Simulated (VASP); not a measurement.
# A VASP 6.6.1 single-point calculation on RbCl

INCAR

```
MAXMIX = 40
ENCUT = 520
LASPH = .TRUE.
EDIFF = 1E-7
ISIF = 2
LWAVE = .FALSE.
LCHARG = .FALSE.
SIGMA = 0.02
GGA = PE
ISMEAR = -1
IBRION = -1
NBANDS = 15
PREC = Accurate
NELM = 73
NSW = 0
LREAL = .FALSE.
```

KPOINTS

```
KPOINTS created by Atomic Simulation Environment
0
Gamma
6 6 6
0 0 0
```

POSCAR

```
Rb Cl
 1.0000000000000000
     0.0000000000000000    3.3058128186000002    3.2892837545000000
     3.3058128186000002    0.0000000000000000    3.2892837545000000
     3.3058128186000002    3.3058128186000002    0.0000000000000000
 Rb  Cl
   1   1
Cartesian
  0.0000000000000000  0.0000000000000000  0.0000000000000000
  3.3058128185999998  3.3058128185999998  3.2892837545000000
```

The recommended PBE PAW datasets give the neutral cell 16 valence electrons.

Command

```
mpirun -np 1 vasp_std
```

OSZICAR

```
N       E                     dE             d eps       ncg     rms          rms(c)
DAV:   1     0.814857138587E+02    0.81486E+02   -0.69085E+03   900   0.927E+02
DAV:   2    -0.113160444440E+01   -0.82617E+02   -0.74834E+02  1245   0.169E+02
DAV:   3    -0.685676608380E+01   -0.57252E+01   -0.56940E+01  1216   0.450E+01
DAV:   4    -0.703216524804E+01   -0.17540E+00   -0.17538E+00  1305   0.733E+00
DAV:   5    -0.703342969122E+01   -0.12644E-02   -0.12644E-02  1265   0.627E-01    0.314E+00
DAV:   6    -0.667484595521E+01    0.35858E+00   -0.49714E-01  1131   0.345E+00    0.240E+00
DAV:   7    -0.665245895619E+01    0.22387E-01   -0.12252E-01  1187   0.184E+00    0.143E+00
DAV:   8    -0.666656566473E+01   -0.14107E-01   -0.17211E-02  1134   0.810E-01    0.174E-01
DAV:   9    -0.666764227216E+01   -0.10766E-02   -0.14716E-03  1152   0.205E-01    0.102E-01
DAV:  10    -0.666825835989E+01   -0.61609E-03   -0.54317E-04   970   0.146E-01    0.158E-02
DAV:  11    -0.666827360422E+01   -0.15244E-04   -0.24439E-05  1166   0.317E-02    0.105E-02
DAV:  12    -0.666828060560E+01   -0.70014E-05   -0.13321E-05   977   0.219E-02    0.334E-03
DAV:  13    -0.666828066473E+01   -0.59126E-07   -0.22635E-07  1221   0.318E-03
   1 F= -.66682807E+01 E0= -.66682807E+01  d E =-.380586E-12
```

From OUTCAR

```
k-points           NKPTS =     30   k-points in BZ     NKDIM =     30   number of bands    NBANDS=     15

   NELECT =      16.0000    total number of electrons

   dimension x,y,z NGX =    36 NGY =   36 NGZ =   36
   dimension x,y,z NGXF=    72 NGYF=   72 NGZF=   72

  energy-cutoff  :      520.00
  volume of cell :       71.89
      direct lattice vectors                 reciprocal lattice vectors
     0.000000000  3.305812819  3.289283754    -0.151248733  0.151248733  0.152008777
     3.305812819  0.000000000  3.289283754     0.151248733 -0.151248733  0.152008777
     3.305812819  3.305812819  0.000000000     0.151248733  0.151248733 -0.152008777

 k-points in reciprocal lattice and weights: KPOINTS created by Atomic Simulation Env
   0.00000000  0.00000000  0.00000000       0.005
   0.16666667  0.00000000  0.00000000       0.037
   0.33333333  0.00000000  0.00000000       0.037
   0.50000000  0.00000000  0.00000000       0.019
   0.16666667  0.16666667  0.00000000       0.009
   0.33333333  0.16666667  0.00000000       0.037
   0.50000000  0.16666667  0.00000000       0.037
  -0.33333333  0.16666667  0.00000000       0.037
   ...

 E-fermi :  -1.4113

 k-point     1 :       0.0000    0.0000    0.0000
  band No.  band energies     occupation
      1     -25.8540      2.00000
      2     -13.9009      2.00000
      3      -9.9032      2.00000
      4      -9.9028      2.00000
      5      -9.9028      2.00000
      6      -1.9128      2.00000
      7      -1.9128      2.00000
      8      -1.9066      2.00000
      9       3.0589      0.00000
     10       6.0672      0.00000
     11       6.0672      0.00000
     12       6.0975      0.00000
     13       7.0408      0.00000
     14       7.0692      0.00000
     15      10.1700      0.00000

 k-point     2 :       0.1667    0.0000    0.0000
  band No.  band energies     occupation
      1     -25.8502      2.00000
      2     -13.9159      2.00000
      3      -9.9062      2.00000
      4      -9.9058      2.00000
      5      -9.8966      2.00000
      6      -2.1627      2.00000
      7      -1.9995      2.00000
      8      -1.9968      2.00000
      9       3.6736      0.00000
     10       5.9053      0.00000
     11       6.4100      0.00000
     12       6.4280      0.00000
     13       7.4399      0.00000
     14       7.4717      0.00000
     15      11.2184      0.00000

 k-point     3 :       0.3333    0.0000    0.0000
  band No.  band energies     occupation
      1     -25.8426      2.00000
      2     -13.9457      2.00000
      3      -9.9130      2.00000
      4      -9.9113      2.00000
      5      -9.8844      2.00000
      6      -2.5797      2.00000
      7      -2.1635      2.00000
      8      -2.1634      2.00000
      9       5.0035      0.00000
     10       5.8901      0.00000
     11       7.3540      0.00000
     12       7.3667      0.00000
     13       8.4535      0.00000
     14       8.4935      0.00000
     15      10.8763      0.00000

 ...

  Total        0.2928310      0.2928310      0.3706062      0.0000000      0.0000000      0.0000000
  in kB        6.5258901      6.5258901      8.2591516      0.0000000      0.0000000      0.0000000
  external PRESSURE =       7.1036439 kB  Pullay stress =       0.0000000 kB

 POSITION                                       TOTAL-FORCE (eV/Angst)
 -----------------------------------------------------------------------------------
      0.00000      0.00000      0.00000         0.000000     -0.000000      0.000000
      3.30581      3.30581      3.28928        -0.000000      0.000000      0.000000
 -----------------------------------------------------------------------------------
    total drift:                                0.000000      0.000000      0.000000

  FREE ENERGIE OF THE ION-ELECTRON SYSTEM (eV)
  ---------------------------------------------------
  free  energy   TOTEN  =        -6.6682806647 eV

  energy  without entropy=       -6.6682806647  energy(sigma->0) =       -6.66828066
```

It converged. Results: gap between bands v and c on the k mesh 4.97 eV; least direct gap on the k mesh 4.97 eV; pressure 0.7 GPa. Band v is the last that the valence electrons fill when counted band by band, and c is the next.

On sound settings PBE gives a gap of 4.97 eV on its mesh and a pressure of 0.7 GPa for the intended cell.

The run took about 24 s on one core of a shared host (Intel Xeon Platinum 8488C) and held 0.2 GiB at most.
